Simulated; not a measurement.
**RaBr2 (CdCl2 type): how the settings move a single-point run**

Question: which choices in the input matter for RaBr2 (CdCl2 type)?

Program: an electronic-structure code. Level of theory: reference: DFT PBE, scalar-relativistic, plane waves, PAW. These are calculated values, not measurements.

9 further runs of the same task are left out: 2 that didn't finish, 7 set aside as unsound or not needed.

## (1) The starting structure

The structure is trigonal, space group R-3m (No. 166). Conventional cell: a = 5.134 Å, b = 5.134 Å, c = 26.466 Å, α = 90.00°, β = 90.00°, γ = 120.00°. Ra (site symmetry -3m) has 6 Br at 3.34 Å as nearest neighbours. Br (site symmetry 3m) is surrounded by 3 Ra at 3.34 Å.

As a file:

```cif
data_structure
_symmetry_space_group_name_H-M 'R-3m:H'
_symmetry_Int_Tables_number 166
_cell_length_a 5.1341
_cell_length_b 5.1341
_cell_length_c 26.4657
_cell_angle_alpha 90.000
_cell_angle_beta 90.000
_cell_angle_gamma 120.000
_cell_volume 604.15
loop_
_atom_site_label
_atom_site_type_symbol
_atom_site_symmetry_multiplicity
_atom_site_Wyckoff_symbol
_atom_site_fract_x
_atom_site_fract_y
_atom_site_fract_z
_atom_site_occupancy
Ra1 Ra 3 a 0.00000 0.00000 0.00000 1
Br1 Br 6 c 0.33333 0.66667 0.94199 1
```

## (2) The reference run

Input file input.yaml:

```yaml
crystal:
  lattice:
    - [2.567067776, 1.4820972716, 8.8218838079]
    - [-2.567067776, 1.4820972716, 8.8218838079]
    - [0.0, -2.9641945429, 8.8218838079]
  atoms:
    - { symbol: Ra, position: [0.0, 0.0, 0.0] }
    - { symbol: Br, position: [0.275322842, 0.275322842, 0.275322842] }
    - { symbol: Br, position: [0.724677158, 0.724677158, 0.724677158] }
basis:
  ecutwfc: 600
  ecutrho_ratio: 5
kpoints:
  mp_grid: { grid: [6, 6, 6] }
  band_path:
    path:
      - [[0.0, 0.0, 0.0], [0.5, 0.5, 0.5], [0.81451681, 0.18548319, 0.5]]
      - [[0.5, -0.18548319, 0.18548319], [0.5, 0.0, 0.0], [0.0, 0.0, 0.0], [0.3427416, -0.3427416, 0.0]]
      - [[0.6572584, 0.0, 0.3427416], [0.5, 0.0, 0.5], [0.0, 0.0, 0.0]]
    npoints: 14
hamiltonian:
  xc: pbe
scf:
  occupations: { method: gaussian, width: 0.05 }
  n_extra_bands: 12
output:
  forces: true
  stress: true
  eigenvalues: true
  populations: true
  dos: { projected: true, de: 0.02, nscf_kmesh: { grid: [9, 9, 9] } }
  bader: true
  write_density: true
  write_potential: true
  elf: true
  volumetric_format: npy
```

The run is started by

```bash
dft run input.yaml --threads 2 --pin off --max-ram 3072MiB --backend cpu --events-out ev --progress --plain --runs-dir out
```

The main lines of its log:

```text
[...]
Basis set: ecut = 600 eV, 6743 PW (Γ), FFT grids on a1−a2, a2, −a2+a3, exchange–correlation on 96×180×96 points (8 copies of the dense FFT grid, shifted against one another)
[...]
k-points: 32 of 216
[...]
SCF iter   1: F=—  HF=-20933.538544 eV  |F-HF|=—  |Δ(HF+E_count)|=         —  Δρ=3.38e-2  dr2=7.18e0  ethr=3.10e-3  ⟨swp⟩=10.9  Hψ=7108  notcnv=0  defer=10
preconditioner: auto → Resta (q_TF=auto, 2.028 Å⁻¹)  ε∞=2.0  [insulator: Δε(μ)=3.537 eV  Ē_g=12.105 eV  σ=0.050 eV  W_gap=1.00  n_scr=28 (ndim 8)  ℏωp=12.3 eV  f_vac=0.338  D(μ)=0.00/eV (n_scr^D=0)  ε∞_Penn≈2.0]
SCF iter   2: F=—  HF=-20931.093428 eV  |F-HF|=—  |Δ(HF+E_count)|=    2.45e0  Δρ=9.81e-3  dr2=5.03e-1  ethr=3.10e-3  ⟨swp⟩=4.6  Hψ=2265  notcnv=0  defer=209
[...]
SCF iter   7: F=—  HF=-20930.903466 eV  |F-HF|=—  |Δ(HF+E_count)|=   6.79e-5  Δρ=4.69e-6  dr2=9.14e-8  ethr=2.94e-10  ⟨swp⟩=21.8  Hψ=10841  notcnv=0
SCF iter   8: F=-20930.903466 eV  HF=-20930.903466 eV  |F-HF|=1.09e-9  |Δ(HF+E_count)|=   3.23e-8  Δρ=9.18e-7  dr2=3.39e-9  ethr=2.69e-10  ⟨swp⟩=10.1  Hψ=6142  notcnv=0
[...]
SCF converged after 8 iterations
Free energy (F): -20930.903466 eV
[...]
E sigma→0 (E₀):  -20930.903466 eV
Fermi energy:    1.494620 eV
[...]
  P = ⅓ Tr σ = -0.0120 GPa (-0.120 kbar)
[...]
```

Run time: 17 s. Hardware: 2 threads of AMD EPYC 9R45 (Zen 5), shared host; peak memory 1.3 GiB.

## (3) Changing settings: accuracy low

Input file input.yaml:

```yaml
crystal:
  lattice:
    - [2.567067775999, 1.482097271551, 8.821883807892]
    - [-2.567067775999, 1.482097271551, 8.821883807892]
    - [0.0, -2.964194542952, 8.821883807917]
  atoms:
    - { symbol: Ra, position: [0.0, 0.0, 0.0] }
    - { symbol: Br, position: [0.275322842, 0.275322842, 0.275322842] }
    - { symbol: Br, position: [0.724677158, 0.724677158, 0.724677158] }
basis:
  ecutwfc: 600
  ecutrho_ratio: 5
kpoints:
  mp_grid: { grid: [6, 6, 6] }
hamiltonian:
  xc: pbe
scf:
  occupations: { method: gaussian, width: 0.05 }
output:
  forces: true
  stress: true
accuracy: low
```

The run is started by

```bash
dft run input.yaml --threads 2 --pin off --max-ram 3072MiB --backend cpu --events-out ev --progress --plain --runs-dir out
```

What it wrote, cut to the lines that bear on the results:

```text
Warning: RAYON_NUM_THREADS=2 ignored (pool sized by the plan → 2); use --threads N
[...]
Pseudopotentials: kind: paw
Pseudopotential: Ra, paw, valence charge 20, recommended cutoff 540 eV (normal), Ra.paw
Pseudopotential: Br, paw, valence charge 7, recommended cutoff 420 eV (normal), Br.paw
Functional definition: PBE
[...]
Crystal: 3 atoms, lattice volume = 201.385 Å³
Basis set: ecut = 600 eV, 6743 PW (Γ), FFT grids on a1−a3, a2−a3, a3, exchange–correlation on 96×96×180 points (8 copies of the dense FFT grid, shifted against one another)
Bands: 21, of which v1, the nominal top of the filled ones, is band 17 counted from 1 (16 counted from 0)
Symmetry: 12 space group operations
Space group: R-3m (ITA 166), of the structure as read, at distance tolerance 5.9e-5 Å
k-points: 32 of 216
[...]
SCF iter   1: F=—  HF=-20933.536513 eV  |F-HF|=—  |Δ(HF+E_count)|=         —  Δρ=3.38e-2  dr2=7.18e0  ethr=3.10e-3  ⟨swp⟩=12.6  Hψ=5341  notcnv=0
[...]
SCF iter   8: F=-20930.903466 eV  HF=-20930.903466 eV  |F-HF|=1.90e-8  |Δ(HF+E_count)|=   1.41e-7  Δρ=2.03e-6  dr2=1.53e-8  ethr=4.45e-10  ⟨swp⟩=3.0  Hψ=2587  notcnv=0
[...]
SCF converged after 8 iterations
Free energy (F): -20930.903466 eV
[...]
E sigma→0 (E₀):  -20930.903466 eV
Fermi energy:    1.494652 eV
[...]
--- Forces (eV/Å), atoms counted from 1 ---
  atom   1  Ra    -0.00000000    -0.00000000    -0.00000000
  atom   2  Br     0.00000000    -0.00000000    -0.00280660
  atom   3  Br     0.00000000     0.00000000     0.00280660
[...]
--- Stress (GPa, compression-positive) ---
       -0.005843       0.000000       0.000000
        0.000000      -0.005843      -0.000000
        0.000000      -0.000000      -0.024250
  P = ⅓ Tr σ = -0.0120 GPa (-0.120 kbar)
```

Wall time 2.7 s (2 threads of AMD EPYC 9R45 (Zen 5), shared host); peak memory 1 GiB.

The changed input (accuracy level) leaves the energy the same to the digits printed.

## (4) Changed: symmetry.detect false

Input file input.yaml:

```yaml
crystal:
  lattice:
    - [2.567067775999, 1.482097271551, 8.821883807892]
    - [-2.567067775999, 1.482097271551, 8.821883807892]
    - [0.0, -2.964194542952, 8.821883807917]
  atoms:
    - { symbol: Ra, position: [0.0, 0.0, 0.0] }
    - { symbol: Br, position: [0.275322842, 0.275322842, 0.275322842] }
    - { symbol: Br, position: [0.724677158, 0.724677158, 0.724677158] }
  symmetry: { detect: false }
basis:
  ecutwfc: 600
  ecutrho_ratio: 5
kpoints:
  mp_grid: { grid: [6, 6, 6] }
hamiltonian:
  xc: pbe
scf:
  occupations: { method: gaussian, width: 0.05 }
output:
  forces: true
  stress: true
  write_density: true
  write_potential: true
  elf: true
  volumetric_format: npy
```

The run is started by

```bash
dft run input.yaml --threads 2 --pin off --max-ram 3072MiB --backend cpu --events-out ev --progress --plain --runs-dir out
```

What it wrote, cut to the lines that bear on the results:

```text
Warning: RAYON_NUM_THREADS=2 ignored (pool sized by the plan → 2); use --threads N
[...]
Pseudopotentials: kind: paw
Pseudopotential: Ra, paw, valence charge 20, recommended cutoff 540 eV (normal), Ra.paw
Pseudopotential: Br, paw, valence charge 7, recommended cutoff 420 eV (normal), Br.paw
Functional definition: PBE
[...]
Crystal: 3 atoms, lattice volume = 201.385 Å³
Basis set: ecut = 600 eV, 6743 PW (Γ), FFT grids on a1−a2, a2, −a2+a3, exchange–correlation on 96×180×96 points (8 copies of the dense FFT grid, shifted against one another)
Bands: 21, of which v1, the nominal top of the filled ones, is band 17 counted from 1 (16 counted from 0)
Symmetry: 1 space group operations
k-points: 112 of 216 (time reversal used)
[...]
SCF iter   1: F=—  HF=-20933.536571 eV  |F-HF|=—  |Δ(HF+E_count)|=         —  Δρ=3.38e-2  dr2=7.18e0  ethr=3.10e-3  ⟨swp⟩=12.8  Hψ=19071  notcnv=0
[...]
SCF iter   8: F=-20930.903466 eV  HF=-20930.903466 eV  |F-HF|=2.18e-8  |Δ(HF+E_count)|=   1.35e-7  Δρ=2.10e-6  dr2=1.73e-8  ethr=2.94e-10  ⟨swp⟩=17.3  Hψ=26317  notcnv=0
[...]
WARN: The input density's exchange-correlation potential varies sharply where the density is thin. Do not read a vacuum level from v_tot or v_xc, or from such a field of the output density. On a cell that repeats whose density bears no net charge and no dipole along the vacuum's axis use [...]
SCF converged after 8 iterations
Free energy (F): -20930.903466 eV
[...]
E sigma→0 (E₀):  -20930.903466 eV
Fermi energy:    1.494655 eV
[...]
--- Forces (eV/Å), atoms counted from 1 ---
  atom   1  Ra     0.00000396    -0.00000137     0.00002222
  atom   2  Br     0.00000000     0.00000003    -0.00280750
  atom   3  Br    -0.00000003    -0.00000002     0.00280882
[...]
--- Stress (GPa, compression-positive) ---
       -0.005849      -0.000000      -0.000000
       -0.000000      -0.005848      -0.000000
       -0.000000      -0.000000      -0.024266
  P = ⅓ Tr σ = -0.0120 GPa (-0.120 kbar)
--- Band table (eV; the first three rows and the last of 112) ---
  k-point 0: bands = ["-62.1790", "-62.1706", "-62.1706", "-62.1507", "-62.1507", "-28.1364", "-13.0738", "-13.0656", "-9.8414", "-9.8414", "-9.7273", "-1.6882", "-1.6509", "-1.6509", "-0.8778", "-0.8778", "-0.8203", "3.7430", "5.2877", "5.2877", "6.1231"]
[...]
```

Run time: 16 s. Hardware: 2 threads of AMD EPYC 9R45 (Zen 5), shared host; peak memory 1.4 GiB.

Energy and cycle count are those of the reference, so the change (use of symmetry) left the result and the number of cycles as they were.

## (5) Changed: mp_grid.grid [8, 8, 8], occupations.method cold, occupations.width 0.01

Input file input.yaml:

```yaml
crystal:
  lattice:
    - [2.567067775999, 1.482097271551, 8.821883807892]
    - [-2.567067775999, 1.482097271551, 8.821883807892]
    - [0.0, -2.964194542952, 8.821883807917]
  atoms:
    - { symbol: Ra, position: [0.0, 0.0, 0.0] }
    - { symbol: Br, position: [0.275322842, 0.275322842, 0.275322842] }
    - { symbol: Br, position: [0.724677158, 0.724677158, 0.724677158] }
basis:
  ecutwfc: 600
  ecutrho_ratio: 5
kpoints:
  mp_grid: { grid: [8, 8, 8] }
hamiltonian:
  xc: pbe
scf:
  occupations: { method: cold, width: 0.01 }
output:
  forces: true
  stress: true
```

The run is started by

```bash
dft run input.yaml --threads 2 --pin off --max-ram 3072MiB --backend cpu --events-out ev --progress --plain --runs-dir out
```

What it wrote, cut to the lines that bear on the results:

```text
Warning: RAYON_NUM_THREADS=2 ignored (pool sized by the plan → 2); use --threads N
[...]
Pseudopotentials: kind: paw
Pseudopotential: Ra, paw, valence charge 20, recommended cutoff 540 eV (normal), Ra.paw
Pseudopotential: Br, paw, valence charge 7, recommended cutoff 420 eV (normal), Br.paw
Functional definition: PBE
[...]
Crystal: 3 atoms, lattice volume = 201.385 Å³
Basis set: ecut = 600 eV, 6743 PW (Γ), FFT grids on a1−a3, a2−a3, a3, exchange–correlation on 96×96×180 points (8 copies of the dense FFT grid, shifted against one another)
Bands: 21, of which v1, the nominal top of the filled ones, is band 17 counted from 1 (16 counted from 0)
Symmetry: 12 space group operations
Space group: R-3m (ITA 166), of the structure as read, at distance tolerance 5.9e-5 Å
k-points: 65 of 512
[...]
SCF converged after 8 iterations
Stability not checked: this state was not tested for a lower state beside it, because cold or Methfessel-Paxton smearing, or corrected tetrahedra, fill the levels in a way that the test cannot read (fill_not_monotonic; see scf.lower_state_search)
Free energy (F): -20930.903467 eV
[...]
E sigma→0 (E₀):  -20930.903467 eV
Fermi energy:    1.499832 eV
Step filling:    the computed levels leave a gap of 4.5004 eV = 450.0 smearing widths at the electron count; against every level under it full and every level over it empty, smearing changes F+E_penalty+E_count by +0.00e0 meV and its σ→0 estimate by +0.00e0 meV
[...]
--- Forces (eV/Å), atoms counted from 1 ---
  atom   1  Ra     0.00000000     0.00000000     0.00000000
  atom   2  Br     0.00000000    -0.00000000    -0.00280564
  atom   3  Br    -0.00000000     0.00000000     0.00280564
[...]
--- Stress (GPa, compression-positive) ---
       -0.005866       0.000000       0.000000
        0.000000      -0.005866      -0.000000
        0.000000      -0.000000      -0.024291
  P = ⅓ Tr σ = -0.0120 GPa (-0.120 kbar)
```

It took 4.3 s on 2 threads of AMD EPYC 9R45 (Zen 5), shared host; peak memory 1.2 GiB.

Changing the k-point mesh and smearing hardly moves the energy: 0.0 meV/atom.

## (6) Changed: n_extra_bands 16, eigensolver.kind davidson

Input file input.yaml:

```yaml
crystal:
  lattice:
    - [2.567067775999, 1.482097271551, 8.821883807892]
    - [-2.567067775999, 1.482097271551, 8.821883807892]
    - [0.0, -2.964194542952, 8.821883807917]
  atoms:
    - { symbol: Ra, position: [0.0, 0.0, 0.0] }
    - { symbol: Br, position: [0.275322842, 0.275322842, 0.275322842] }
    - { symbol: Br, position: [0.724677158, 0.724677158, 0.724677158] }
basis:
  ecutwfc: 600
  ecutrho_ratio: 5
kpoints:
  mp_grid: { grid: [6, 6, 6] }
hamiltonian:
  xc: pbe
scf:
  occupations: { method: gaussian, width: 0.05 }
  n_extra_bands: 16
  eigensolver: { kind: davidson }
output:
  forces: true
  stress: true
```

The run is started by

```bash
dft run input.yaml --threads 2 --pin off --max-ram 3072MiB --backend cpu --events-out ev --progress --plain --runs-dir out
```

What it wrote, cut to the lines that bear on the results:

```text
Warning: RAYON_NUM_THREADS=2 ignored (pool sized by the plan → 2); use --threads N
[...]
scf.n_extra_bands = 16 over 17 filled bands (N_el = 34.0): the run solves 33 bands
[...]
Pseudopotentials: kind: paw
Pseudopotential: Ra, paw, valence charge 20, recommended cutoff 540 eV (normal), Ra.paw
Pseudopotential: Br, paw, valence charge 7, recommended cutoff 420 eV (normal), Br.paw
Functional definition: PBE
[...]
Crystal: 3 atoms, lattice volume = 201.385 Å³
Basis set: ecut = 600 eV, 6743 PW (Γ), FFT grids on a1−a3, a2−a3, a3, exchange–correlation on 96×96×180 points (8 copies of the dense FFT grid, shifted against one another)
Bands: 33, of which v1, the nominal top of the filled ones, is band 17 counted from 1 (16 counted from 0)
Symmetry: 12 space group operations
Space group: R-3m (ITA 166), of the structure as read, at distance tolerance 5.9e-5 Å
k-points: 32 of 216
[...]
SCF iter   1: F=—  HF=-20933.508359 eV  |F-HF|=—  |Δ(HF+E_count)|=         —  Δρ=3.37e-2  dr2=7.23e0  ethr=1.00e-1  ⟨swp⟩=8.2  Hψ=4495  notcnv=0
[...]
SCF iter   8: F=-20930.903466 eV  HF=-20930.903466 eV  |F-HF|=1.72e-9  |Δ(HF+E_count)|=   2.97e-7  Δρ=3.18e-6  dr2=2.16e-8  ethr=9.48e-10  ⟨swp⟩=3.1  Hψ=1862  notcnv=0  defer=1
[...]
SCF converged after 8 iterations
Free energy (F): -20930.903466 eV
[...]
E sigma→0 (E₀):  -20930.903466 eV
Fermi energy:    1.494652 eV
[...]
--- Forces (eV/Å), atoms counted from 1 ---
  atom   1  Ra     0.00000000     0.00000000     0.00000000
  atom   2  Br    -0.00000000    -0.00000000    -0.00281084
  atom   3  Br     0.00000000     0.00000000     0.00281084
[...]
--- Stress (GPa, compression-positive) ---
       -0.005877       0.000000       0.000000
        0.000000      -0.005877      -0.000000
        0.000000      -0.000000      -0.024261
  P = ⅓ Tr σ = -0.0120 GPa (-0.120 kbar)
```

Run time: 3.2 s. Hardware: 2 threads of AMD EPYC 9R45 (Zen 5), shared host; peak memory 1.1 GiB.

Energy and cycle count are those of the reference, so the change (band count and solver) left the result and the number of cycles as they were.

## (7) Changed: occupations.method tetrahedron, mixing.algorithm broyden, mixing.beta 0.7, mixing.ndim 8, width left out

Input file input.yaml:

```yaml
crystal:
  lattice:
    - [2.567067775999, 1.482097271551, 8.821883807892]
    - [-2.567067775999, 1.482097271551, 8.821883807892]
    - [0.0, -2.964194542952, 8.821883807917]
  atoms:
    - { symbol: Ra, position: [0.0, 0.0, 0.0] }
    - { symbol: Br, position: [0.275322842, 0.275322842, 0.275322842] }
    - { symbol: Br, position: [0.724677158, 0.724677158, 0.724677158] }
basis:
  ecutwfc: 600
  ecutrho_ratio: 5
kpoints:
  mp_grid: { grid: [6, 6, 6] }
hamiltonian:
  xc: pbe
scf:
  occupations: { method: tetrahedron }
  mixing: { algorithm: broyden, beta: 0.7, ndim: 8 }
output:
  forces: true
  stress: true
```

The run is started by

```bash
dft run input.yaml --threads 2 --pin off --max-ram 3072MiB --backend cpu --events-out ev --progress --plain --runs-dir out
```

What it wrote, cut to the lines that bear on the results:

```text
Warning: output.forces, output.stress, relax.cell or npt_langevin: where a Kohn–Sham band that disperses or a degenerate level is filled in part under the method tetrahedron, the forces or the stress that this run publishes need not agree with its energy (scf.occupations.method in the [...]
Warning: RAYON_NUM_THREADS=2 ignored (pool sized by the plan → 2); use --threads N
[...]
Pseudopotentials: kind: paw
Pseudopotential: Ra, paw, valence charge 20, recommended cutoff 540 eV (normal), Ra.paw
Pseudopotential: Br, paw, valence charge 7, recommended cutoff 420 eV (normal), Br.paw
Functional definition: PBE
[...]
Crystal: 3 atoms, lattice volume = 201.385 Å³
Basis set: ecut = 600 eV, 6743 PW (Γ), FFT grids on a1−a3, a2−a3, a3, exchange–correlation on 96×96×180 points (8 copies of the dense FFT grid, shifted against one another)
Bands: 21, of which v1, the nominal top of the filled ones, is band 17 counted from 1 (16 counted from 0)
Symmetry: 12 space group operations
Space group: R-3m (ITA 166), of the structure as read, at distance tolerance 5.9e-5 Å
k-points: 32 of 216
[...]
SCF iter   1: F=—  HF=-20933.536500 eV  |F-HF|=—  |Δ(HF+E_count)|=         —  Δρ=3.38e-2  dr2=7.18e0  ethr=3.10e-3  ⟨swp⟩=13.2  Hψ=5490  notcnv=0
[...]
SCF iter   8: F=-20930.903466 eV  HF=-20930.903466 eV  |F-HF|=4.81e-8  |Δ(HF+E_count)|=   5.17e-7  Δρ=3.58e-6  dr2=3.98e-8  ethr=2.94e-10  ⟨swp⟩=7.2  Hψ=3622  notcnv=0
[...]
SCF converged after 8 iterations
Stability not checked: this state was not tested for a lower state beside it, because cold or Methfessel-Paxton smearing, or corrected tetrahedra, fill the levels in a way that the test cannot read (fill_not_monotonic; see scf.lower_state_search)
Free energy (F): -20930.903466 eV
[...]
E sigma→0 (E₀):  -20930.903466 eV
Fermi energy:    -0.754660 eV
[...]
--- Forces (eV/Å), atoms counted from 1 ---
  atom   1  Ra     0.00000000     0.00000000     0.00000000
  atom   2  Br     0.00000000    -0.00000000    -0.00281807
  atom   3  Br     0.00000000     0.00000000     0.00281807
[...]
--- Stress (GPa, compression-positive) ---
       -0.005974       0.000000       0.000000
        0.000000      -0.005974      -0.000000
        0.000000      -0.000000      -0.024367
  P = ⅓ Tr σ = -0.0121 GPa (-0.121 kbar)
--- Band table (eV; the first three rows and the last of 32) ---
[... band rows left out ...]
[...]
```

Wall time 2.8 s (2 threads of AMD EPYC 9R45 (Zen 5), shared host); peak memory 1 GiB.

The changed input (smearing and mixing) leaves the energy the same to the digits printed.

## (8) Comparison

```tsv
run	ending	energy change	pressure (GPa)	gap (eV)	force (eV/Å)	cycles	time
reference	converged	0	0.0	4.50	0.00	8	17 s
1: accuracy low	converged	0.0 meV/atom	0.0	4.50	0.00	8	2.7 s
2: symmetry.detect false	converged	0.0 meV/atom	0.0	4.50	0.00	8	16 s
3: mp_grid.grid [8, 8, 8], occupations.method cold, occupations.width 0.01	converged	0.0 meV/atom (σ→0)	0.0	4.50	0.00	8	4.3 s
4: n_extra_bands 16, eigensolver.kind davidson	converged	0.0 meV/atom	0.0	4.50	0.00	8	3.2 s
5: occupations.method tetrahedron, mixing.algorithm broyden, mixing.beta 0.7, mixing.ndim 8, width left out	converged	0.0 meV/atom (σ→0)	0.0	4.50	0.00	8	2.8 s
```

Times don't compare one to one where runs were asked for different outputs or read a saved state (see the inputs); cycles may leave out searches for a lower state.

Residual by cycle in the longest SCF loop of each run; runs are numbered as in the table. The quantity is the density residual dr2, in eV.

```tsv
cycle	reference	run 1	run 2	run 3	run 4	run 5
1	7.18	7.18	7.18	7.19	7.23	7.18
2	0.503	0.632	0.632	0.629	0.466	0.457
3	0.0729	0.0817	0.0819	0.0828	0.0701	0.0465
4	0.00293	0.00349	0.0035	0.00356	0.0026	0.00322
5	2.2e-4	2.6e-4	2.6e-4	2.6e-4	2.2e-4	1.8e-4
6	3.7e-6	6.3e-6	6.3e-6	6.7e-6	4.3e-6	7.5e-6
7	9.1e-8	1.5e-7	1.6e-7	2.1e-7	3.2e-7	6.5e-7
8	3.4e-9	1.5e-8	1.7e-8	2.3e-8	2.2e-8	4.0e-8
```

What this shows: Of the converged runs whose energies compare with the reference's, none moves it noticeably. The gap of the reference lacks spin-orbit coupling, though the cell holds Ra.

The gaps are Kohn-Sham values of a semilocal functional, not quasiparticle or optical gaps. Such gaps usually fall short of the measured ones.
